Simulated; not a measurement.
Method: DFT PBE, scalar-relativistic, plane waves, PAW. Cutoff 420 eV, Γ-centred meshes of about 0.25 Å⁻¹ or finer for metals and 0.3 Å⁻¹ for insulators (2π included), Gaussian smearing. No spin polarisation.

These relaxed cells of AlIn₇ both derive from the hcp lattice, more or less distorted, and differ in how Al and In are arranged on its sites.

Cell 1.

```
CELL_PARAMETERS angstrom
3.32814 0.00000 0.00000
-1.66407 2.88226 0.00000
0.00000 0.00000 22.04600
ATOMIC_POSITIONS crystal
Al 0.00000 0.00000 0.00000
In 0.33333 0.66667 0.88897
In 0.00000 0.00000 0.75936
In 0.33333 0.66667 0.11103
In 0.00000 0.00000 0.24064
In 0.33333 0.66667 0.62930
In 0.00000 0.00000 0.50000
In 0.33333 0.66667 0.37070
```

Cell 2.

```
CELL_PARAMETERS angstrom
6.68919 0.00000 0.00000
-3.34460 5.79301 0.00000
0.00000 0.00000 5.45219
ATOMIC_POSITIONS crystal
Al 0.66667 0.33333 0.50000
In 0.16641 0.33281 0.50000
In 0.66719 0.83359 0.50000
In 0.16641 0.83359 0.50000
In 0.82955 0.17045 0.00000
In 0.34090 0.17045 0.00000
In 0.82955 0.65910 0.00000
In 0.33333 0.66667 0.00000
```

Task: Which of the two orders is favoured, and by what margin per atom?

Result: Cell 1 (P-6m2) is lower; cell 2 (P-6m2) lies 15 meV/atom higher. Cell 1, 26.4 Å³/atom, no gap on its mesh: Al is surrounded by 6 In at 3.11 Å and 6 Al at 3.33 Å; In on a site of symmetry 3m has 3 Al at 3.11 Å and 9 In at 3.33–3.44 Å; In on a second site of symmetry 3m has 12 In at 3.33–3.45 Å; around In on a third site of symmetry 3m lie 12 In at 3.33–3.45 Å; 1 more site not described. Cell 2, 26.4 Å³/atom, no gap on its mesh: around Al lie 12 In at 3.32–3.34 Å; In on a site of symmetry mm2 has 10 In at 3.34–3.35 Å and 2 Al at 3.34 Å; In on a second site of symmetry mm2 is surrounded by 10 In at 3.27–3.42 Å and 2 Al at 3.32 Å; In on a site of symmetry -6m2 has 12 In at 3.34 Å. Another cell of the search lies lower still, by 27 meV/atom.

The k mesh leaves some 4 meV/atom of noise in the energy of each metallic cell. With atoms moved at random, cell 1 ended within 5 meV/atom of its own energy, in a cell of lower symmetry. Other cells relaxed within their symmetry can be saddle points. Other orderings may lie lower.

Cost: 3 of the runs behind this (PBE cell relaxation; inputs of 8 to 16 atoms) needed 7.5 to 20 min of wall time each, on one thread of AMD EPYC (Zen 3). Launch command: `dft run input.yaml --threads 1 --pin off --max-ram 2560MiB --backend cpu --events-out ev --progress --plain --runs-dir out`. The hosts were shared, and the program was a development build.
